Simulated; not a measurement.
The calculation used DFT PBE, scalar-relativistic, plane waves, PAW. Settings: cutoff 420 eV, Γ-centred meshes spaced at most about 0.3 Å⁻¹, and about 0.25 Å⁻¹ or finer for metals (2π included), Gaussian smearing. No spin polarisation.

All energies are static (0 K, no zero-point motion).

Two forms of ZrGe4Mo were relaxed alike.

A.

```xyz
6
Lattice="3.0977 0.0000 0.0000 -1.5488 2.6826 0.0000 0.0000 0.0000 12.9874" Properties=species:S:1:pos:R:3 pbc="T T T"
Zr    1.5488    0.8942    6.4937
Ge    0.0000    1.7884    8.7943
Ge    0.0000    0.0000   11.0339
Ge    0.0000    0.0000    1.9535
Ge    0.0000    1.7884    4.1931
Mo    1.5488    0.8942    0.0000
```

B.

```xyz
6
Lattice="3.1071 0.0000 0.0000 -1.5536 2.6909 0.0000 0.0000 0.0000 12.9440" Properties=species:S:1:pos:R:3 pbc="T T T"
Zr    0.0000    0.0000    0.0000
Ge    1.5536    0.8970   10.6442
Ge    1.5536    0.8970    4.5499
Ge    0.0000    1.7939    8.3941
Ge    0.0000    1.7939    2.2998
Mo    0.0000    0.0000    6.4720
```

Question: Which form is favoured at zero pressure, and by what margin per atom?

Answer: B is lower, by 12 meV/atom. A has space group P-6m2 (No. 187), 18.0 Å³/atom and no gap on its mesh; B has space group P-3m1 (No. 164), 18.0 Å³/atom and no gap. In A, around Zr lie 6 Ge at 2.91 Å and 6 Zr at 3.10 Å; Ge on its first site has 3 Ge at 2.87 Å, 3 Zr at 2.91 Å and 6 Ge at 3.10 Å; Mo has 6 Ge at 2.65 Å and 6 Mo at 3.10 Å; 1 more site not described. In B, Zr is surrounded by 6 Ge at 2.92 Å and 6 Zr at 3.11 Å; Ge on its first site has 3 Ge at 2.88 Å, 3 Zr at 2.92 Å and 6 Ge at 3.11 Å; Mo has 6 Ge at 2.63 Å and 6 Mo at 3.11 Å; 1 more site not described. Both come from invented guesses.

The k mesh leaves some 4 meV/atom of noise in the energy of each metallic cell. Cells relaxed within their symmetry can be saddle points.
